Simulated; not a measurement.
All numbers below come from DFT PBE, scalar-relativistic, plane waves, PAW. All cells share a 420 eV cutoff and Γ-centred k meshes spaced at most about 0.3 Å⁻¹ (about 0.25 or finer for metals, 2π included). No spin polarisation in the final relaxations.

These are static total energies at zero pressure. All come from trial cells, and lower structures may exist.

Question: These unrelaxed guesses for In2GaN are each relaxed within their symmetry. Order them by the energy at which they end, lowest first.
A.

```cif
data_structure
_symmetry_space_group_name_H-M 'P4/mmm'
_symmetry_Int_Tables_number 123
_cell_length_a 3.1766
_cell_length_b 3.1766
_cell_length_c 7.3166
_cell_angle_alpha 90.000
_cell_angle_beta 90.000
_cell_angle_gamma 90.000
_cell_volume 73.83
loop_
_atom_site_label
_atom_site_type_symbol
_atom_site_symmetry_multiplicity
_atom_site_Wyckoff_symbol
_atom_site_fract_x
_atom_site_fract_y
_atom_site_fract_z
_atom_site_occupancy
In1 In 2 h 0.50000 0.50000 0.25864 1
Ga1 Ga 1 b 0.00000 0.00000 0.50000 1
N1 N 1 a 0.00000 0.00000 0.00000 1
```

B.

```cif
data_structure
_symmetry_space_group_name_H-M 'P4/mmm'
_symmetry_Int_Tables_number 123
_cell_length_a 3.7490
_cell_length_b 3.7490
_cell_length_c 5.3019
_cell_angle_alpha 90.000
_cell_angle_beta 90.000
_cell_angle_gamma 90.000
_cell_volume 74.52
loop_
_atom_site_label
_atom_site_type_symbol
_atom_site_symmetry_multiplicity
_atom_site_Wyckoff_symbol
_atom_site_fract_x
_atom_site_fract_y
_atom_site_fract_z
_atom_site_occupancy
In1 In 1 a 0.00000 0.00000 0.00000 1
In2 In 1 d 0.50000 0.50000 0.50000 1
Ga1 Ga 1 b 0.00000 0.00000 0.50000 1
N1 N 1 c 0.50000 0.50000 0.00000 1
```

C.

```cif
data_structure
_symmetry_space_group_name_H-M 'P6/mmm'
_symmetry_Int_Tables_number 191
_cell_length_a 4.5980
_cell_length_b 4.5980
_cell_length_c 4.2990
_cell_angle_alpha 90.000
_cell_angle_beta 90.000
_cell_angle_gamma 120.000
_cell_volume 78.71
loop_
_atom_site_label
_atom_site_type_symbol
_atom_site_symmetry_multiplicity
_atom_site_Wyckoff_symbol
_atom_site_fract_x
_atom_site_fract_y
_atom_site_fract_z
_atom_site_occupancy
In1 In 2 c 0.33333 0.66667 0.00000 1
Ga1 Ga 1 b 0.00000 0.00000 0.50000 1
N1 N 1 a 0.00000 0.00000 0.00000 1
```

D.

```cif
data_structure
_symmetry_space_group_name_H-M 'P-6m2'
_symmetry_Int_Tables_number 187
_cell_length_a 3.2765
_cell_length_b 3.2765
_cell_length_c 7.9065
_cell_angle_alpha 90.000
_cell_angle_beta 90.000
_cell_angle_gamma 120.000
_cell_volume 73.51
loop_
_atom_site_label
_atom_site_type_symbol
_atom_site_symmetry_multiplicity
_atom_site_Wyckoff_symbol
_atom_site_fract_x
_atom_site_fract_y
_atom_site_fract_z
_atom_site_occupancy
In1 In 2 g 0.00000 0.00000 0.69709 1
Ga1 Ga 1 f 0.66667 0.33333 0.50000 1
N1 N 1 e 0.66667 0.33333 0.00000 1
```

Answer: D (ends in P-6m2, 0 meV/atom), C (ends in P6/mmm, 171 meV/atom), A (ends in P4/mmm, 228 meV/atom), B (ends in P4/mmm, 0.35 eV/atom). Even the lowest end lies +0.37 eV/atom against the elements.

A magnetic state wasn't ruled out in cells without spin, among them P-6m2, P4/mmm at 18.3 Å³/atom. Cells relaxed within their symmetry can be saddle points. Some structure types and database cells were kept out of the candidates from the start, so a known form may be missing.

Cost: 4 of the runs behind this (PBE cell relaxation; inputs of 4 atoms) took 67 s to 3.4 min of wall time each, on one thread of Arm Neoverse V2. Launch command: `dft run input.yaml --threads 1 --pin off --max-ram 2560MiB --backend cpu --events-out ev --progress --plain --runs-dir out`. The hosts were shared, so the times are rough. The program was a development build.
